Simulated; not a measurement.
## TiZn3N3 (P6_3/mmc) at 2 levels of theory

One geometry, relaxed with PBE; plane waves with PAW potentials, scalar-relativistic. Collinear spin, ending at 1.9 μB a primitive cell. Gaps are the least over mesh and band path; pressure is positive in compression.

```xyz
14
Lattice="3.2803 0.0000 0.0000 -1.6402 2.8409 0.0000 0.0000 0.0000 16.9947" Properties=species:S:1:pos:R:3 pbc="T T T"
Ti    0.0000    0.0000    8.4974
Ti    0.0000    0.0000    0.0000
Zn    1.6402    0.9470    4.2487
Zn    0.0000    1.8939    6.3335
Zn    0.0000    1.8939    2.1639
Zn    0.0000    1.8939   12.7460
Zn    1.6402    0.9470   14.8308
Zn    1.6402    0.9470   10.6612
N     0.0000    1.8939    4.2487
N     1.6402    0.9470    1.1984
N     1.6402    0.9470    7.2989
N     1.6402    0.9470   12.7460
N     0.0000    1.8939    9.6958
N     0.0000    1.8939   15.7963
```

```
level  cutoff (eV)   k mesh  gap (eV)  pressure (GPa)  largest moment (μB)
  PBE          420  12×12×2         0             0.0                 0.65
```

Task: What comes out on the same cell with r2SCAN?

Result:
```
 level  cutoff (eV)   k mesh  gap (eV)  pressure (GPa)  largest moment (μB)
r2SCAN          500  12×12×2         0            -4.5                 0.70
```

The state reached may not be the lowest one.

The structure comes from a proposed guess; another structure or a mixture of phases may lie lower.

Run times: 4 of the runs behind this (inputs of 14 atoms) took 2.2 to 17 min of wall time each, on one thread of Intel Xeon at 2.5 GHz (Skylake/Cascade Lake). Among them: PBE cell relaxation (2 runs), 2.2 to 13 min each; r2SCAN single point, 17 min. The times give a sense of scale, and aren't a controlled comparison. The hosts were shared, so the times are rough. The program was a development build.
